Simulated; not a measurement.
Level of theory: DFT PBE, scalar-relativistic, plane waves, PAW. Settings: cutoff 420 eV, Γ-centred meshes spaced at most about 0.3 Å⁻¹, and about 0.25 Å⁻¹ or finer for metals (2π included), Gaussian smearing. No spin polarisation.

All energies are static (0 K, no zero-point motion).

Two relaxed structures of InGa₃P₂:

A.

```
CELL_PARAMETERS angstrom
4.79971 0.00000 0.00000
0.00000 4.79971 0.00000
0.00000 0.00000 6.00449
ATOMIC_POSITIONS crystal
In 0.00000 0.00000 0.66507
Ga 0.00000 0.50000 0.98037
Ga 0.50000 0.00000 0.98037
Ga 0.00000 0.00000 0.20518
P 0.50000 0.50000 0.15610
P 0.50000 0.50000 0.77814
```

B.

```
CELL_PARAMETERS angstrom
0.00000 3.65679 4.76691
3.60449 0.00000 4.76691
3.60449 3.65679 0.00000
ATOMIC_POSITIONS crystal
In 0.50000 0.50000 0.50000
Ga 0.00000 0.50000 0.50000
Ga 0.50000 0.00000 0.00000
Ga 0.00000 0.00000 0.00000
P 0.00000 0.50000 0.00000
P 0.50000 0.00000 0.50000
```

Problem. Which is lower in energy, and by how much?

Solution. B is lower, by 85 meV/atom. A has space group P4mm (No. 99), 23.1 Å³/atom and no gap on its mesh; B has space group Fmmm (No. 69), 20.9 Å³/atom and no gap. Counting P atoms around Ga and In (those within 1.25 times the shortest such distance or 1.15 times the sum of covalent radii, 1.27 where that leaves under three; a plus sign parts nearer from farther groups; the shortest distance is added where it exceeds 1.18 times the sum of covalent radii; a slash parts the counts of unlike sites), A has In 4 from 3.5 Å, Ga 4/4+4 from 3.4 Å and B has In 4 from 3.0 Å, Ga 4/4 from 3.0 Å. A holds P–P pairs (shortest 2.27 Å); in B the shortest P–P distance is 3.60 Å. The denser one is the lower, and pressure would at first widen the difference. Even the lower one lies +0.11 eV/atom against the reference forms of the elements (uncorrected), so neither is stable at this level. In A, In is surrounded by 1 Ga at 2.76 Å, 4 Ga at 3.06 Å, 1 Ga at 3.24 Å and 4 P at 3.46 Å; Ga on a site of symmetry 2mm has 4 P at 2.62–2.69 Å, 2 Ga at 2.75 Å, 2 In at 3.06 Å and 4 Ga at 3.39 Å; around P on its first site lie 1 P at 2.27 Å, 4 Ga at 2.62 Å and 4 Ga at 3.41 Å; 2 more sites not described. In B, In has 4 P at 2.99 Å, 4 Ga at 3.00 Å and 4 Ga at 3.60–3.66 Å; Ga on a site of symmetry 2/m has 4 P at 2.57 Å, 2 Ga at 3.00 Å and 2 In at 3.00 Å; P has 4 Ga at 2.57 Å, 2 Ga at 2.99 Å and 2 In at 2.99 Å; 1 more site not described. Both come from invented guesses.

Cells relaxed within their symmetry can be saddle points.
